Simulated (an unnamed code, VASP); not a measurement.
## Li32Cl31 (V_Cl (F centre)): VASP beside the unnamed code

One calculation is typed for both programs; each brings its own data sets. How far apart do they land? The cell is taken from a series of runs on this material, whose earlier steps may have relaxed, scaled, displaced or heated it; both programs get it as it stands.

Main program and level: unnamed code; plane waves, with VASP 6.6.1 beside it; LDA.

## 1. Set-up

The cell holds 63 atoms: 32 Li and 31 Cl. Its edges and angles: a = 9.929 Å, b = 9.929 Å, c = 9.929 Å, α = 90.0°, β = 90.0°, γ = 90.0°. It derives from LiCl (LiCl (Fm-3m)). Nearest the centre at fractional (0.250, 0.500, 0.500): Li8 at 2.17 Å, Li15 at 2.18 Å, Li13 at 2.18 Å, Li29 at 2.18 Å, Li11 at 2.19 Å, Li16 at 2.19 Å, Cl40 at 3.51 Å, Cl45 at 3.52 Å. The cell carries charge −1.

## 2. VASP: single point, LDA

A single point takes one fixed geometry, so differences don't come from the geometry; what else differs is listed under the comparison.

Lines of VASP's logs that name or quote its potential files are left out.

INCAR reads:

```
SYSTEM = Li32Cl31
PREC = Accurate
ENCUT = 650
EDIFF = 1E-06
NELM = 120
ISMEAR = -1
SIGMA = 0.01
LREAL = Auto
ALGO = Normal
GGA = PW92
NELECT = 314
NBANDS = 208
LORBIT = 11
LWAVE = .FALSE.
LCHARG = .FALSE.
ISIF = 2
LASPH = .TRUE.
GGA_COMPAT = .FALSE.
EFERMI = MIDGAP
NCORE = 2
```

POSCAR reads:

```
Li32Cl31
1.0
    9.9289787193      0.0000000000      0.0000000000
    0.0000000000      9.9289787193      0.0000000000
    0.0000000000      0.0000000000      9.9289787193
Li Cl
32 31
Direct
    0.0022530750      0.0004640372      0.9994821582
    0.0020026203      0.2522404247      0.2512563795
    0.2502286132      0.0004546672      0.2544110180
    0.2502098070      0.2553689793      0.9994773384
    0.0051479796      0.0004836286      0.4994749125
    0.0020023764      0.2522503415      0.7476975457
    0.2501975574      0.0004587950      0.7445411308
    0.2501877929      0.2810597316      0.4994723928
    0.0051483705      0.5004594120      0.9994775297
    0.0019734483      0.7486896279      0.2512547606
    0.2502164938      0.5005022479      0.2797830257
    0.2501957832      0.7455122830      0.9994571985
    0.0305471143      0.5005264721      0.4994601941
    0.0019508833      0.7486997614      0.7477165302
    0.2501832483      0.5005048811      0.7191143671
    0.2502067569      0.7202806136      0.4994567719
    0.4981681811      0.0004260575      0.9994962624
    0.4984418138      0.2522084818      0.2512590316
    0.7502295217      0.0004362884      0.2514864693
    0.7502032831      0.2524723575      0.9994325280
    0.4952764689      0.0004392196      0.4994925517
    0.4984357340      0.2521811845      0.7476803636
    0.7501988828      0.0004290574      0.7474070998
    0.7502063558      0.2553652078      0.4994380191
    0.4952900616      0.5004269630      0.9994982837
    0.4984415150      0.7486503493      0.2512514595
    0.7502149825      0.5004349334      0.2543866729
    0.7501922513      0.7483881046      0.9994412966
    0.4697487790      0.5004902434      0.4995036950
    0.4984135221      0.7486212476      0.7477044419
    0.7502031332      0.5004245956      0.7445144497
    0.7502073341      0.7454900633      0.4994471740
    0.9998119222      0.0004599536      0.2490708991
    0.9998107798      0.2500498789      0.9994747506
    0.2502102925      0.0004667496      0.9994755007
    0.2502204506      0.2497384030      0.2488012704
    0.9998011336      0.0004607945      0.7498787422
    0.9995466058      0.2497531488      0.4994732660
    0.2502147215      0.0002832796      0.4994755977
    0.2502143210      0.2497419084      0.7501509753
    0.9995119682      0.5004593204      0.2487536817
    0.9997898915      0.7508612661      0.9994773951
    0.2502185276      0.5004391898      0.9994923603
    0.2502042339      0.7511540228      0.2487269585
    0.9995054994      0.5004618201      0.7501958727
    0.9994726528      0.7511720620      0.4994750588
    0.2501901406      0.7511484195      0.7502122848
    0.5006236956      0.0004278891      0.2490765278
    0.5006108500      0.2500247008      0.9994745639
    0.7502096882      0.0004382405      0.9994555468
    0.7502191030      0.2500329049      0.2490561235
    0.5006043890      0.0004173936      0.7498836681
    0.5008802967      0.2497370588      0.4994710915
    0.7502029003      0.0004566590      0.4994555629
    0.7502129041      0.2500312030      0.7498475158
    0.5009227088      0.5004366890      0.2487822811
    0.5006100377      0.7508327220      0.9994765783
    0.7502063275      0.5004295433      0.9994613438
    0.7502097661      0.7508411832      0.2490495657
    0.5009058328      0.5004266991      0.7501798603
    0.5009350581      0.7511149640      0.4994730251
    0.7502601527      0.5004307984      0.4994586822
    0.7501976343      0.7508354214      0.7498610473
```

KPOINTS reads:

```
Automatic mesh
0
Gamma
1 1 1
0 0 0
```

PAW data sets: Li_sv and Cl (LDA family, release 64).

Command:

```sh
$ mpirun -np 8 vasp_gam
```

Numbers of over 12 decimals in the logs are rounded to 6 here.

Log:

```text
[banner, memory and clock lines left out]
running    8 mpi-ranks, on    1 nodes
[...]
|                                                                             |
|               ----> ADVICE to this user running VASP <----                  |
|                                                                             |
|     You enforced a specific xc type in the INCAR file but a different       |
|     [... a line on the potential file left out ...]
|     I HOPE YOU KNOW WHAT YOU ARE DOING!                                     |
|                                                                             |

 LDA part: xc-table for (Slater(with rela. corr.)+PW92), standard interpolation
 POSCAR, INCAR and KPOINTS ok, starting setup
[...]
entering main loop
       N       E                     dE             d eps       ncg     rms          rms(c)
DAV:   1     0.414623465200E+04    0.41462E+04   -0.17245E+05   432   0.189E+03
DAV:   2     0.369502932154E+03   -0.37767E+04   -0.35488E+04   560   0.465E+02
DAV:   3    -0.186864997634E+03   -0.55637E+03   -0.55140E+03   536   0.161E+02
DAV:   4    -0.241345964664E+03   -0.54481E+02   -0.54225E+02   696   0.474E+01
DAV:   5    -0.248047325295E+03   -0.67014E+01   -0.66935E+01   688   0.138E+01BRMIX: very serious problems
 the old and the new charge density differ
 old charge density:   313.00000 new  314.00000
    0.147E+01
DAV:   6    -0.246048435342E+03    0.19989E+01   -0.93509E+00   544   0.563E+00    0.105E+01
DAV:   7    -0.245791116281E+03    0.25732E+00   -0.27813E+00   632   0.262E+00    0.408E+00
DAV:   8    -0.245775985264E+03    0.15131E-01   -0.35470E-01   576   0.117E+00    0.572E-01
DAV:   9    -0.245778314865E+03   -0.23296E-02   -0.38956E-02   672   0.334E-01    0.375E-01
[...]
DAV:  13    -0.245777830898E+03    0.39230E-05   -0.77445E-05   568   0.182E-02    0.146E-02
DAV:  14    -0.245777830111E+03    0.78634E-06   -0.15763E-05   640   0.702E-03    0.686E-03
DAV:  15    -0.245777829520E+03    0.59160E-06   -0.21564E-06   368   0.331E-03
   1 F= -.24577783E+03 E0= -.24577783E+03  d E =0.000000E+00
```

OUTCAR, selected parts (step 2):

```text
  Total        8.3714980      8.3769725      8.3788992     -0.0129117      0.0133209      0.0139704
  in kB       13.7025066     13.7114673     13.7146210     -0.0211339      0.0218037      0.0228669
  external PRESSURE =      13.7095316 kB  Pullay stress =       0.0000000 kB

 POSITION                                       TOTAL-FORCE (eV/Angst)
 -----------------------------------------------------------------------------------
      0.02237      0.00461      9.92384         0.003704     -0.002947      0.004035
      0.01988      2.50449      2.49472        -0.011936     -0.003386     -0.013751
      2.48451      0.00451      2.52604         0.000426      0.004657     -0.005091
      2.48433      2.53555      9.92379        -0.000928      0.001097     -0.002017
      0.05111      0.00480      4.95928        -0.001347      0.003580     -0.008290
      0.01988      2.50459      7.42387        -0.005696     -0.007739      0.001349
      2.48421      0.00456      7.39253        -0.002000      0.000800     -0.001926
      2.48411      2.79064      4.95925        -0.001392      0.017169     -0.006276
      0.05112      4.96905      9.92379        -0.001564      0.003290     -0.009477
      0.01959      7.43372      2.49470        -0.005816      0.007706     -0.008843
      2.48439      4.96948      2.77796        -0.003383      0.005875      0.008892
      2.48419      7.40218      9.92359        -0.001041      0.006633     -0.003200
      0.30330      4.96972      4.95913         0.013643      0.003609     -0.005694
      0.01937      7.43382      7.42406        -0.013273      0.012310      0.001846
[...]
-----------------------------------------------------------------------------------
    total drift:                               -0.074741     -0.053169      0.091184

  FREE ENERGIE OF THE ION-ELECTRON SYSTEM (eV)
  ---------------------------------------------------
  free  energy   TOTEN  =      -245.7778295196 eV

  energy  without entropy=     -245.7778295196  energy(sigma->0) =     -245.77782952

[... 2 further parts left out ...]
[key lines of the parts left out:]
E-fermi :   6.4969
```

The cell is charged against a uniform background.

The run ends at a pressure of 1.37 GPa, with forces up to 0.019 eV/Å.

## 3. The unnamed code: single point, LDA

The unnamed code runs on its default PAW (the set named soft_2) files.

The same cell, functional (in two slightly different forms), mesh and smearing now go to the unnamed code.

input.yaml reads:

```yaml
crystal:
  lattice:
    - [9.92897872, 0.0, 0.0]
    - [0.0, 9.92897872, 0.0]
    - [0.0, 0.0, 9.92897872]
  atoms:
    - { symbol: Li, position: [0.00225307499, 0.00046403721, -0.00051784183] }
    - { symbol: Li, position: [0.00200262026, 0.25224042472, 0.25125637955] }
    - { symbol: Li, position: [0.25022861319, 0.00045466719, 0.25441101805] }
    - { symbol: Li, position: [0.25020980699, 0.25536897927, -0.00052266164] }
    - { symbol: Cl, position: [-0.00018807784, 0.00045995357, 0.24907089909] }
    - { symbol: Cl, position: [-0.00018922025, 0.25004987892, -0.00052524938] }
    - { symbol: Cl, position: [0.25021029247, 0.00046674962, -0.00052449927] }
    - { symbol: Cl, position: [0.25022045061, 0.24973840301, 0.24880127038] }
    - { symbol: Li, position: [0.00514797959, 0.0004836286, 0.49947491246] }
    - { symbol: Li, position: [0.00200237636, 0.25225034148, 0.7476975457] }
    - { symbol: Li, position: [0.25019755739, 0.00045879501, 0.74454113082] }
    - { symbol: Li, position: [0.25018779289, 0.28105973164, 0.49947239279] }
    - { symbol: Cl, position: [-0.00019886637, 0.00046079455, 0.74987874223] }
    - { symbol: Cl, position: [-0.00045339423, 0.24975314884, 0.49947326598] }
    - { symbol: Cl, position: [0.25021472146, 0.00028327961, 0.49947559765] }
    - { symbol: Cl, position: [0.25021432103, 0.24974190838, 0.75015097532] }
    - { symbol: Li, position: [0.00514837051, 0.50045941201, -0.00052247032] }
    - { symbol: Li, position: [0.00197344833, 0.74868962788, 0.25125476055] }
    - { symbol: Li, position: [0.25021649379, 0.50050224788, 0.27978302571] }
    - { symbol: Li, position: [0.2501957832, 0.74551228301, -0.00054280151] }
    - { symbol: Cl, position: [-0.00048803176, 0.50045932039, 0.24875368171] }
    - { symbol: Cl, position: [-0.00021010852, 0.75086126606, -0.00052260493] }
    - { symbol: Cl, position: [0.25021852757, 0.50043918977, -0.00050763966] }
    - { symbol: Cl, position: [0.25020423386, 0.75115402276, 0.24872695845] }
    - { symbol: Li, position: [0.0305471143, 0.50052647205, 0.49946019405] }
    - { symbol: Li, position: [0.00195088334, 0.7486997614, 0.74771653019] }
    - { symbol: Li, position: [0.25018324832, 0.50050488113, 0.71911436715] }
    - { symbol: Li, position: [0.25020675688, 0.72028061364, 0.49945677193] }
    - { symbol: Cl, position: [-0.00049450064, 0.50046182013, 0.75019587266] }
    - { symbol: Cl, position: [-0.00052734722, 0.75117206201, 0.49947505881] }
    - { symbol: Cl, position: [0.25019014061, 0.75114841951, 0.75021228475] }
    - { symbol: Li, position: [0.49816818107, 0.00042605755, -0.00050373757] }
    - { symbol: Li, position: [0.49844181379, 0.25220848177, 0.25125903161] }
    - { symbol: Li, position: [0.7502295217, 0.00043628838, 0.25148646929] }
    - { symbol: Li, position: [0.75020328312, 0.25247235751, -0.00056747203] }
    - { symbol: Cl, position: [0.50062369559, 0.00042788913, 0.24907652782] }
    - { symbol: Cl, position: [0.50061084997, 0.2500247008, -0.00052543606] }
    - { symbol: Cl, position: [0.75020968822, 0.00043824055, -0.00054445318] }
    - { symbol: Cl, position: [0.75021910295, 0.25003290494, 0.24905612351] }
    - { symbol: Li, position: [0.49527646889, 0.00043921956, 0.4994925517] }
    - { symbol: Li, position: [0.498435734, 0.25218118453, 0.74768036365] }
    - { symbol: Li, position: [0.75019888279, 0.00042905744, 0.7474070998] }
    - { symbol: Li, position: [0.75020635583, 0.25536520777, 0.49943801911] }
    - { symbol: Cl, position: [0.50060438897, 0.00041739357, 0.74988366808] }
    - { symbol: Cl, position: [0.5008802967, 0.24973705877, 0.49947109154] }
    - { symbol: Cl, position: [0.75020290029, 0.000456659, 0.49945556291] }
    - { symbol: Cl, position: [0.75021290406, 0.25003120305, 0.74984751582] }
    - { symbol: Li, position: [0.49529006161, 0.50042696299, -0.00050171626] }
    - { symbol: Li, position: [0.49844151499, 0.7486503493, 0.25125145951] }
    - { symbol: Li, position: [0.75021498254, 0.50043493336, 0.25438667286] }
    - { symbol: Li, position: [0.75019225133, 0.7483881046, -0.0005587034] }
    - { symbol: Cl, position: [0.50092270882, 0.50043668905, 0.2487822811] }
    - { symbol: Cl, position: [0.5006100377, 0.75083272199, -0.00052342168] }
    - { symbol: Cl, position: [0.75020632747, 0.50042954329, -0.00053865622] }
    - { symbol: Cl, position: [0.75020976613, 0.7508411832, 0.24904956567] }
    - { symbol: Li, position: [0.46974877896, 0.50049024341, 0.49950369502] }
    - { symbol: Li, position: [0.49841352209, 0.74862124764, 0.74770444187] }
    - { symbol: Li, position: [0.75020313322, 0.50042459559, 0.74451444974] }
    - { symbol: Li, position: [0.75020733412, 0.74549006334, 0.499447174] }
    - { symbol: Cl, position: [0.5009058328, 0.50042669905, 0.7501798603] }
    - { symbol: Cl, position: [0.50093505813, 0.751114964, 0.49947302507] }
    - { symbol: Cl, position: [0.75026015274, 0.50043079838, 0.49945868218] }
    - { symbol: Cl, position: [0.75019763428, 0.75083542145, 0.74986104727] }
  host:
    repeats: [2, 2, 2]
    atoms:
      - { symbol: Li, position: [0.0, 0.0, 0.0] }
      - { symbol: Li, position: [0.0, 0.5, 0.5] }
      # ... 6 more atoms of the perfect host
total_charge: -1
basis:
  ecutwfc: 420
  xc_grid: 2
hamiltonian:
  xc: lda
kpoints:
  mp_grid: { grid: [1, 1, 1] }
scf:
  occupations: { method: fermi_dirac, width: 0.01 }
  max_iter: 60
  n_extra_bands: 138
output:
  optics:
    e_range: [0.0, 8.0]
    de: 0.025
    sigma: 0.15
    kdotp_interpolation: "off"
    nscf_kmesh: { grid: [2, 2, 2] }
checkpoint:
  read: "../qm1.relax_smeared.run"
```

Command:

```sh
$ dft run input.yaml --threads 4 --pin off --max-ram 7536MiB --backend cpu --events-out ev --progress --plain --runs-dir out
```

Log:

```text
scf.n_extra_bands = 138 over 157 filled bands (N_el = 314.0): the run solves 295 bands
Engine: dft, aarch64-unknown-linux-gnu
Pseudopotentials: kind: paw
Pseudopotential: Li, paw, valence charge 3, recommended cutoff 420 eV (normal), Li.paw
Pseudopotential: Cl, paw, valence charge 7, recommended cutoff 420 eV (normal), Cl.paw
Functional definition: SPW92
  exchange = slater_x
  correlation = pw_c
Crystal: 63 atoms, lattice volume = 978.845 Å³
Basis set: ecut = 420 eV, 19213 PW (Γ), exchange–correlation on 144×144×144 points (8 copies of the dense FFT grid, shifted against one another)
Bands: 295, of which v1, the nominal top of the filled ones, is band 157 counted from 1 (156 counted from 0)
Symmetry: 1 space group operations
Space group: P1 (ITA 1), of the structure as read, at distance tolerance 9.9e-5 Å
k-points: 1
Non-local potential: Li, projectors of the file, l = 0: 3, l = 1: 2, l = 2: 1
Non-local potential: Cl, projectors of the file, l = 0: 2, l = 1: 2, l = 2: 2
PAW form: soft (Blöchl's): semilocal exchange-correlation on the pseudo side does not see the compensation charge
PAW frozen core: Cl, regenerated for the run's functional, and the local potential with it (the file was generated under x = pbe(κ = 0.804, μ = 0.219515), c = pbe(β = 0.066725))
PAW one-centre angular grid: Li, 110 points (default); XC on 64 Gauss nodes
PAW one-centre angular grid: Cl, 110 points (default); XC on 64 Gauss nodes
Initial density: read from a saved state, or passed on in memory by an earlier SCF of this step, an earlier step, the calling program or the single point that the run made first
Initial wavefunctions: those read from a saved state, or passed on in memory by an earlier step or the calling program
Functional: x = slater, c = lda
iter 1 solved again at ethr=3.94e-12 eV; its pass at ethr=3.10e-3 eV (dr2=1.24e-8 eV) is discarded
SCF iter   1: F=—  HF=-38927.149280 eV  |F-HF|=—  |Δ(HF+E_count)|=         —  Δρ=1.01e-6  dr2=1.23e-8  ethr=3.94e-12  ⟨swp⟩=18.0  Hψ=2581  notcnv=0  defer=8
preconditioner: auto → Resta (q_TF=auto, 2.257 Å⁻¹)  ε∞=2.7  [insulator: Δε(μ)=2.207 eV  Ē_g=14.560 eV  σ=0.010 eV  W_gap=1.00  n_scr=178 (ndim 8)  ℏωp=18.8 eV  f_vac=0.000  D(μ)=0.00/eV (n_scr^D=0)  ε∞_Penn≈2.7]
SCF iter   2: F=—  HF=-38927.149280 eV  |F-HF|=—  |Δ(HF+E_count)|=   1.48e-9  Δρ=4.53e-7  dr2=2.09e-9  ethr=3.90e-12  ⟨swp⟩=4.0  Hψ=319  notcnv=0  defer=6
SCF iter   3: F=—  HF=-38927.149280 eV  |F-HF|=—  |Δ(HF+E_count)|=  3.42e-10  Δρ=1.57e-7  dr2=2.91e-10  ethr=1.00e-12  ⟨swp⟩=2.0  Hψ=341  notcnv=0  defer=6
SCF iter   4: F=—  HF=-38927.149280 eV  |F-HF|=—  |Δ(HF+E_count)|=  5.82e-11  Δρ=3.11e-8  dr2=1.06e-11  ethr=1.00e-12  ⟨swp⟩=1.0  Hψ=161  notcnv=0  defer=6
SCF iter   5: F=-38927.149280 eV  HF=-38927.149280 eV  |F-HF|=1.46e-11  |Δ(HF+E_count)|=    0.00e0  Δρ=7.82e-9  dr2=2.70e-13  ethr=1.00e-12  ⟨swp⟩=14.0  Hψ=1138  notcnv=0
SCF 1 converged in 5 iterations: F = -38927.149280 eV  dr2 = 2.70e-13
  greatest PAW one-centre occupation: 1.000 electrons in one spin orbital (limit 2), on the Li atom at site 19 (counted from 0), in its partial waves of l = 0
NSCF: frozen V_eff on 8 k-points
SCF converged after 5 iterations
Free energy (F): -38927.149280 eV
Harris-Foulkes:  -38927.149280 eV  (|F-HF|=1.46e-11)
Internal energy: -38927.149280 eV  (E = F + TS)
E sigma→0 (E₀):  -38927.149280 eV
Fermi energy:    7.585002 eV
--- Per-component energies (eV) ---
  E_band       = -3104.052245
  E_kinetic    = 5750.783577
  E_local      = -9851.505926  (includes V_loc(G=0)·N_el)
  E_nonlocal   = -115.596740
  E_hartree    = 2842.427162
  E_xc         = -3660.787403
  E_vxc        = -4257.297521  (∫ρ·V_xc dr)
  E_paw        = -19978.995772  (= ΣΔE_a)
  E_vpaw       = -315.293520  (= ΣTr[D̂ρ^β])
  E_aug_tail   = 0.003568  (compensation charges beyond the density's cutoff)
  E_ewald      = -13919.382990
  E_core_change = 5.905244  (= ΣΔE_core)
  E_smearing   = -0.000000  (= −TS)
  E_closure    = 0.000000  (closes the sum)
  E_deformation_potential = -12.326512  (in the stress; not in F)
  Σ components = -38927.149280   (vs F -38927.149280, Δ=0.00e0)
--- Band table (eV) ---
  k-point 0: bands = [... 153 lower, 2.2060, 2.2060, 2.2061, 6.4872, 8.6942, 8.6942, 8.6942, 8.7149, ... 134 higher]
```

Run time: 3.9 min. Hardware: 4 threads of Arm Neoverse V1, shared host; peak memory 4.9 GiB.

## 4. Comparison

Known differences besides the potentials themselves: the cutoff is 420 eV in the unnamed code and 650 eV in VASP (PREC = Accurate, projectors in real space); VASP's log shows a relativistic correction to its local exchange, the unnamed code's none. Total energies have different zeros and are not compared.

Compared:

```
              quantity  unnamed  VASP  difference
gap on the k mesh (eV)   2.207  2.225      -0.018
```

A gap on the mesh is an upper bound, since the band edges may lie between its points. The cell carries a charge of -1 e against a uniform background, so its pressure also hangs on how the neutralising background is counted, and in a defect's cell a gap may be the spacing between its levels.

## 5. Results

| Property | Result |
| --- | --- |
| difference in gap on the k mesh (single point, LDA) | -0.018 eV |

What this shows: The difference in gap on the k mesh is -0.018 eV (single point, LDA), within the 0.08 eV picked in this series as the mark of a large difference. How closely two codes agree says nothing of how well the functional describes the real material.

[Lines on the potential files, build, host, timing and source positions are cut from VASP's logs without a mark.]

[Logs are printed without paths, hosts, clocks, repeated set-up lines and the standing remarks that a program may print on its own settings, such as how far it seeks lower states.]

[Hosts, paths, dates, database ids (printed as entryN), source tags and the programs' standing remarks are cut or masked in the printed files.]

[VASP runs that did not converge can be left out without a line of their own.]
